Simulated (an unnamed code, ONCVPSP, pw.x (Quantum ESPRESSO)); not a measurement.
**tungsten (bcc): variants of one ONCV potential in the solid**

tungsten, optimised norm-conserving Vanderbilt (ONCV), made with ONCVPSP 4.0.1.1 (patched build) (PBEsol, scalar-relativistic). Core [Kr] 4d10 4f14 5s2, reference 5p6 5d4 6s2. Waves: 6s: rc 2.55 bohr, ncon 4, nbas 8, qcut 2.6 1/bohr, 2 projectors, debl 2.7 Ha; 5p: rc 1.85 bohr, ncon 5, nbas 9, qcut 9 1/bohr, 1 projector; 5d: rc 2.75 bohr, ncon 3, nbas 8, qcut 6 1/bohr, 2 projectors, debl 3.8 Ha. Local part: polynomial inside 1.85 bohr (lpopt 3, dvloc0 0 Ha). Core correction: Teter function, fcfact 1.5, rcfact 1.2.

Crystal test: bcc W in pw.x 7.5, no spin, 15³ k-points, Fermi–Dirac smearing 0.01 Ry, cutoffs set for each file from its atomic test. The reference is all-electron LAPW (unnamed code) with the same functional, mesh and smearing; V0 and B0 come from Birch–Murnaghan fits to the pressures at five volumes. Errors are pseudo minus all-electron; Δ is the rms difference of the E(V) curves that follow from these fits, minima aligned, over ±6 % about the mean V0. Mesh and smearing are coarse, so the numbers serve the comparison and aren't converged zero-temperature values; the lattice is a test structure that the element need not adopt.

All-electron: a0 = 3.155 Å (V0 = 15.70 Å³/atom), B0 = 321.1 GPa.

Base: The largest radius (2.75 bohr) exceeds half the bond length (2.58 bohr), so the spheres overlap, which is one possible source of error among others. The generator flags a localised state at positive energy (s at 35 eV). Atomic configuration tests: 1 of 4 tests not solved or not reliable.

```csv
change,cutoffs (Ry),pw.x,a0 (Å),a0 error (%),B0 error (%),Δ (meV/atom),mean pressure error (GPa)
base,75/300,converged,3.147,-0.24,-0.2,8.1,-2.36
d: qcut 5,75/300,converged,3.149,-0.18,-1.2,5.9,-1.73
d: qcut 6.6,75/300,converged,3.147,-0.24,+0.1,8.1,-2.36
d: qcut 7.2,75/300,converged,3.146,-0.26,+0.3,8.7,-2.53
d: qcut 8.4,75/300,converged,3.143,-0.36,+0.7,11.8,-3.43
```

**Question.** Give the row for: d: qcut 3.7.

**Answer.** pw.x: failed after 2 of 5 volumes (cdiaghg: S matrix not positive definite).

Timing: 6 of the runs behind this (ONCVPSP) needed 6.1 to 6.8 s of wall time each (median 6.6 s), on one thread of AMD EPYC 7R43. Launch command: `oncvpsp.x < W.dat > W.out`. The hosts were shared, so the times are rough.
